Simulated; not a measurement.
The calculation used an electronic-structure code, DFT PBE, scalar-relativistic, plane waves, PAW. Settings: cutoff 420 eV, Γ-centred meshes spaced at most about 0.3 Å⁻¹ (2π included), Gaussian smearing. No spin polarisation in the final relaxations.

Temperature and zero-point effects are left out.

Two forms of LiTaF6 were relaxed alike.

1.

```cif
data_structure
_symmetry_space_group_name_H-M 'P-6m2'
_symmetry_Int_Tables_number 187
_cell_length_a 5.4280
_cell_length_b 5.4280
_cell_length_c 5.1478
_cell_angle_alpha 90.000
_cell_angle_beta 90.000
_cell_angle_gamma 120.000
_cell_volume 131.35
loop_
_atom_site_label
_atom_site_type_symbol
_atom_site_symmetry_multiplicity
_atom_site_Wyckoff_symbol
_atom_site_fract_x
_atom_site_fract_y
_atom_site_fract_z
_atom_site_occupancy
Li1 Li 1 e 0.66667 0.33333 0.00000 1
Ta1 Ta 1 d 0.33333 0.66667 0.50000 1
F1 F 6 n 0.49211 0.98422 0.73585 1
```

2.

```cif
data_structure
_symmetry_space_group_name_H-M 'P312'
_symmetry_Int_Tables_number 149
_cell_length_a 5.1308
_cell_length_b 5.1308
_cell_length_c 4.7955
_cell_angle_alpha 90.000
_cell_angle_beta 90.000
_cell_angle_gamma 120.000
_cell_volume 109.33
loop_
_atom_site_label
_atom_site_type_symbol
_atom_site_symmetry_multiplicity
_atom_site_Wyckoff_symbol
_atom_site_fract_x
_atom_site_fract_y
_atom_site_fract_z
_atom_site_occupancy
Li1 Li 1 a 0.00000 0.00000 0.00000 1
Ta1 Ta 1 f 0.66667 0.33333 0.50000 1
F1 F 6 l 0.95337 0.65089 0.73602 1
```

**Question.** Which form is favoured at zero pressure, and by what margin per atom?

**Answer.** Cell 2 is lower, by 70 meV/atom. Cell 1 has space group P-6m2 (No. 187), 16.4 Å³/atom and a gap of 5.31 eV on its mesh; cell 2 has space group P312 (No. 149), 13.7 Å³/atom and a gap of 6.34 eV. Counting F atoms around Li and Ta (those within 1.25 times the shortest such distance or 1.15 times the sum of covalent radii), cell 1 and cell 2 both have Li 6, Ta 6. The denser one is the lower, and pressure would at first widen the difference. Both come from invented guesses.

Spin–orbit coupling, which can matter for Ta, is left out. Kohn–Sham gaps at this level usually fall short of measured ones. With atoms moved at random, P312 came back. Other cells relaxed within their symmetry can be saddle points; a later kick test found a lower structure for LiTaF6 P-6m2.

Of two of the runs behind this (PBE cell relaxation; inputs of 8 atoms), the shorter needed 6.8 s of wall time and the longer 7.5 s, on 4 threads of Arm Neoverse V1 or Arm Neoverse V2. Launch command: `dft run input.yaml --threads 4 --pin off --max-ram 8192MiB --backend cpu --events-out ev --progress --plain --runs-dir out`. The hosts were shared with other jobs. The program was a development build.
